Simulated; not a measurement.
**Calculated field gradients at the nuclei for TiO at a changed volume**

The cell is a structure deposited in the COD, relaxed with PBE at fixed cell and then changed (volume scaled by 1.04, ions relaxed).

Space group C2/m (No. 12); a = 9.4629, b = 4.1965, c = 5.9320 Å, β = 107.53°.

```
site  Wyckoff  site symmetry       x       y       z
 Ti1       2c            2/m  0.0000  0.0000  0.5000
 Ti2       4i              m  0.3383  0.0000  0.1739
 Ti4       4i              m  0.3525  0.0000  0.6762
  O6       4i              m  0.1733  0.0000  0.3479
  O8       4i              m  0.1746  0.0000  0.8297
 O10       2b            2/m  0.5000  0.0000  0.0000
```

One atom of each set is listed; the run and its k-mesh use a cell of 10 atoms with edges of 5.18, 5.18, 5.93 Å.

Level of theory: DFT, PBE, plane waves and PAW, scalar-relativistic, collinear spin, 420 eV cutoff, Γ-centred 10×10×7 k-points, Fermi–Dirac smearing 0.05 eV. Start moments as typed (μB): 2 on each Ti, none on the rest.

Conventions: |V_zz| ≥ |V_yy| ≥ |V_xx|, η = (V_xx − V_yy)/V_zz, C_Q = eQV_zz/h. ν_Q = 3|C_Q|/[2I(2I − 1)].

Ti-49: I = 7/2, Q = 247.0 mb; 17O: I = 5/2, Q = -25.58 mb. Nuclear quadrupole moments: year-2017 set (Pyykkö).

**Question.** Give the quadrupolar parameters of the distinct sites.

**Answer.** 

| site | atoms | first shell | C_Q (MHz) | η | ν_Q (MHz) |
| --- | --- | --- | --- | --- | --- |
| Ti1 | 1 | 4 O at 2.10–2.15 Å | -43.6 | 0.46 | 3.11 |
| Ti2 | 2 | 5 O at 2.09–2.16 Å | -16.0 | 0.13 | 1.14 |
| Ti4 | 2 | 5 O at 2.01–2.16 Å | -23.4 | 0.45 | 1.67 |
| O6 | 2 | 5 Ti at 2.10–2.16 Å | -0.901 | 0.74 | 0.135 |
| O8 | 2 | 5 Ti at 2.10–2.16 Å | -0.576 | 0.50 | 0.086 |
| O10 | 1 | 4 Ti at 2.01–2.09 Å | 1.82 | 0.50 | 0.272 |

With no gap above 0.1 eV, as in a metal, the gradients converge slowly in k; expect changes of a tenth or more on a denser mesh. Semilocal functionals can leave a metal where correlation in the d or f shell opens a gap in the real compound, and that would change the values at and beside Ti. At this changed cell the PBE pressure is -6 GPa. The start moments die out, and the run ends without spin.

The relaxation (3 steps) took 2 min of wall time (7.4 min of CPU time) and 2.3 GiB at its peak, on 4 threads of Intel Xeon 6975P-C (Granite Rapids) (x86_64; 16 cores open to the job, memory cap 8.0 GiB, no GPU), a shared host with a load of 0.6 a core.
